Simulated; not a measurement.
Molecular dynamics on a 2×2×2 supercell (16 atoms) of CaS (CsCl type), relaxed with r2SCAN. Forces come from PBE: a Nosé-Hoover thermostat at fixed volume, 800 K, steps of 1 fs. Classical nuclei, no spin polarisation; a few dozen steps show the first response, not equilibrium. The structure comes from a prototype and may be hypothetical.

```yaml
crystal:
  lattice:
    - [6.9537308301, 0.0, 0.0]
    - [0.0, 6.9537308301, 0.0]
    - [0.0, 0.0, 6.9537308301]
  atoms:
    - { symbol: Ca, position: [0.0, 0.0, 0.0] }
    - { symbol: S, position: [0.25, 0.25, 0.25] }
    - { symbol: Ca, position: [0.0, 0.0, 0.5] }
    - { symbol: S, position: [0.25, 0.25, 0.75] }
    - { symbol: Ca, position: [0.0, 0.5, 0.0] }
    - { symbol: S, position: [0.25, 0.75, 0.25] }
    - { symbol: Ca, position: [0.0, 0.5, 0.5] }
    - { symbol: S, position: [0.25, 0.75, 0.75] }
    - { symbol: Ca, position: [0.5, 0.0, 0.0] }
    - { symbol: S, position: [0.75, 0.25, 0.25] }
    - { symbol: Ca, position: [0.5, 0.0, 0.5] }
    - { symbol: S, position: [0.75, 0.25, 0.75] }
    - { symbol: Ca, position: [0.5, 0.5, 0.0] }
    - { symbol: S, position: [0.75, 0.75, 0.25] }
    - { symbol: Ca, position: [0.5, 0.5, 0.5] }
    - { symbol: S, position: [0.75, 0.75, 0.75] }
kpoints:
  mp_grid: { grid: [2, 2, 2] }
hamiltonian:
  xc: pbe
scf:
  occupations: { method: fermi_dirac, width: 0.069 }
md:
  ensemble: nvt_nose_hoover
  temperature: 800
  timestep: 1.0
  n_steps: 40
  initial_velocities: maxwell_boltzmann
  seed: 4456
```

Command: `dft run input.yaml --threads 4 --pin off --max-ram 3686MiB --backend cpu --events-out ev --progress --plain --runs-dir out`. It took 2.2 min on 4 threads of Intel(R) Xeon(R) Processor @ 2.50GHz (Skylake/Cascade Lake), on a shared host, load about 0.9 per core; peak host memory 1 GiB.

```tsv
step	t (fs)	T (K)	free energy F from step 0 (meV/atom)	kinetic energy (meV/atom)	largest force (eV/Å)
0	0	800	0.0	96.9	0.00
1	1	799	0.1	96.9	0.06
2	2	797	0.4	96.6	0.12
3	3	793	0.8	96.1	0.18
4	4	788	1.5	95.5	0.24
5	5	781	2.3	94.7	0.30
6	6	773	3.3	93.7	0.35
7	7	764	4.4	92.5	0.41
8	8	753	5.7	91.2	0.47
9	9	741	7.2	89.8	0.52
10	10	728	8.7	88.2	0.57
11	11	714	10.5	86.5	0.63
12	12	699	12.3	84.7	0.68
13	13	683	14.2	82.7	0.73
14	14	666	16.3	80.7	0.78
15	15	649	18.4	78.6	0.82
16	16	631	20.6	76.4	0.87
17	17	612	22.8	74.2	0.92
18	18	594	25.1	71.9	0.96
19	19	575	27.5	69.6	1.01
20	20	556	29.8	67.3	1.05
21	21	537	32.1	65.0	1.09
22	22	518	34.4	62.8	1.13
23	23	499	36.7	60.5	1.17
24	24	481	39.0	58.3	1.21
25	25	463	41.2	56.1	1.24
26	26	446	43.3	54.1	1.28
27	27	430	45.4	52.1	1.31
28	28	414	47.3	50.2	1.34
29	29	399	49.1	48.4	1.36
30	30	386	50.9	46.7	1.39
31	31	373	52.4	45.2	1.41
32	32	362	53.9	43.8	1.43
33	33	352	55.2	42.6	1.45
34	34	343	56.3	41.6	1.46
35	35	336	57.3	40.7	1.47
36	36	330	58.1	39.9	1.48
37	37	325	58.7	39.4	1.49
38	38	322	59.2	39.0	1.49
39	39	321	59.4	38.9	1.49
40	40	321	59.5	38.9	1.49
```

The temperature starts at 800 K, is lowest at step 39 (321 K, 39 fs) and ends at 321 K. The thermostat hasn't had time to restore it. The atoms start on their lattice sites with kinetic energy alone, so much of it first passes into potential energy. By the last step the atoms have moved 0.23 Å in the root mean square, the drift of the whole cell taken out, 0.37 Å at most.

Positions (Å) and forces (eV/Å) at step 40:
```
Ca   0.054   0.031  -0.070     0.311  -0.069   0.305
S    1.536   1.561   1.889     0.485   1.170  -0.779
Ca  -0.092  -0.063   3.429     0.067  -0.326   0.230
S    1.714   1.452   5.258     0.048   0.695   0.237
Ca   0.001   3.500  -0.075     0.522   0.109   0.665
S    1.627   5.181   1.928    -0.032  -0.291  -1.163
Ca   0.010   3.371   3.604     0.424  -0.084  -0.346
S    1.823   5.151   5.057     0.244  -0.795   0.931
Ca   3.612  -0.059  -0.034    -0.433   0.601  -0.225
S    5.292   1.570   1.821    -0.710   0.220   0.239
Ca   3.318   0.256   3.276     0.155  -0.727   0.789
S    5.214   1.887   5.501    -0.217   0.352  -0.689
Ca   3.582   3.664  -0.057    -0.633  -0.605  -0.509
S    5.089   5.058   1.747     0.568   0.385  -0.310
Ca   3.591   3.651   3.278    -0.805  -0.352   0.937
S    5.310   5.399   5.309     0.006  -0.283  -0.312
```
